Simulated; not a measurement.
All numbers below come from DFT PBE, scalar-relativistic, plane waves, PAW. All cells share a 420 eV cutoff and Γ-centred k meshes spaced at most about 0.3 Å⁻¹ (about 0.25 or finer for metals, 2π included). No spin polarisation.

Each guess is relaxed in cell and atoms at zero pressure, on a coarse mesh first where it starts far from rest and then on a converged one. The steps can't lower the symmetry of the start, but it can rise. Energies are static (0 K, no zero-point motion).

Two unrelaxed guesses for ScH5:

Guess 1.

Space group P-43m (No. 215). a = 3.758 Å, b = 3.758 Å, c = 3.758 Å, α = 90.00°, β = 90.00°, γ = 90.00°
```json
{"atom": "Sc", "site": "1b", "symmetry": "-43m", "x": "0.5000", "y": "0.5000", "z": "0.5000"}
{"atom": "H", "site": "4e", "symmetry": ".3m", "x": "0.2685", "y": "0.2685", "z": "0.2685"}
{"atom": "H", "site": "1a", "symmetry": "-43m", "x": "0.0000", "y": "0.0000", "z": "0.0000"}
```

Guess 2.

Space group P6/mmm (No. 191). a = 3.681 Å, b = 3.681 Å, c = 4.081 Å, α = 90.00°, β = 90.00°, γ = 120.00°
```csv
atom,site,symmetry,x,y,z
Sc,1b,6/mmm,0.0000,0.0000,0.5000
H,4h,3m.,0.3333,0.6667,0.7389
H,1a,6/mmm,0.0000,0.0000,0.0000
```

Task: Which guess leads to the lower structure, and by how much?

Result: Guess 2 ends lower, by 289 meV/atom. Guess 1: P-43m at 8.8 Å³/atom → P-43m at 8.0 Å³/atom; Guess 2: P6/mmm at 8.0 Å³/atom → P6/mmm at 6.6 Å³/atom. Counting H atoms around Sc (those within 1.25 times the shortest such distance or 1.15 times the sum of covalent radii, 1.27 where that leaves under three), the end of guess 1 has Sc 4 and the end of guess 2 has Sc 14. End of guess 1. Conventional cell: a = 3.627 Å. Around Sc lie 4 H at 1.90 Å; H on a site of symmetry 3m is surrounded by 1 H at 1.25 Å and 1 Sc at 1.90 Å; around H on a site of symmetry -43m lie 4 H at 1.25 Å (long against the sum of covalent radii). End of guess 2. Conventional cell: a = 3.394 Å, c = 3.988 Å. Sc is surrounded by 14 H at 1.99–2.07 Å; H on a site of symmetry 3m is surrounded by 1 H at 1.35 Å, 3 H at 1.96 Å, 3 Sc at 2.07 Å and 6 H at 2.36–2.38 Å; H on a site of symmetry 6/mmm is surrounded by 2 Sc at 1.99 Å and 12 H at 2.36 Å.

Ends held by symmetry can be saddle points. Even the lowest of the cells shown lies +0.06 eV/atom against the elements. With hydrogen, zero-point motion can shift such differences by 10 meV/atom or more. Some types were kept out of the candidates beforehand, so the set may lack a known form.
